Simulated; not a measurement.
## Structures of PtI2: which is lowest?

Plane-wave DFT with scalar-relativistic PAW potentials, cutoff 420 eV, Γ-centred meshes chosen by cell and gap, Gaussian smearing with energies taken to zero width. Every cell was relaxed (cell and atoms) in a run of its own, within the symmetry of its start. Functional: PBE.

Relaxed structures (starts from databases or built by putting these elements on another compound's sites):
A. Fm-3m, 3 atoms in the computed cell, a = 7.092 Å; sites (symmetry × multiplicity) Pt m-3m × 4, I -43m × 8; start: built
B. R-3m, 3 atoms in the computed cell, a = 4.099 Å, c = 18.971 Å; sites (symmetry × multiplicity) Pt -3m × 3, I 3m × 6; start: built

**Question.** Rank them by energy. Could pressure change the order?

**Answer.**
| structure | group | E − E(lowest) (meV/atom) | V (Å³/atom) | gap on mesh (eV) |
| --- | --- | --- | --- | --- |
| B | R-3m | 0.0 | 30.67 | 0.00 |
| A | Fm-3m | 544 | 29.72 | 0.00 |

B is lowest, 544 meV/atom under A. A is denser by 0.95 Å³/atom, so pressure favours it: ΔE/ΔV, with ΔE in eV and 1 eV/Å³ = 160.2 GPa, gives about 92 GPa for equal enthalpy if both cells were rigid; at such pressures compression changes ΔV much, so this is a scale only. Without a dispersion term the weakly bound lowest cell is too large, so ΔV and this pressure are artefacts in part: a slight pressure closes the gap between layers first. Other structures may lie lower than all of these, and vibrations aren't counted.

Spin-orbit coupling is left out, which matters for the bands of heavy elements.

Time and hardware: of two timed runs behind this (PBE cell relaxation; inputs of 3 atoms), the shorter needed 50 s of wall time and the longer 3.4 min, on one thread of Arm Neoverse V1. Launch command: `dft run input.yaml --threads 1 --pin off --max-ram 2560MiB --backend cpu --events-out ev --progress --plain --runs-dir out`. The hosts were shared, and the program was a development build.
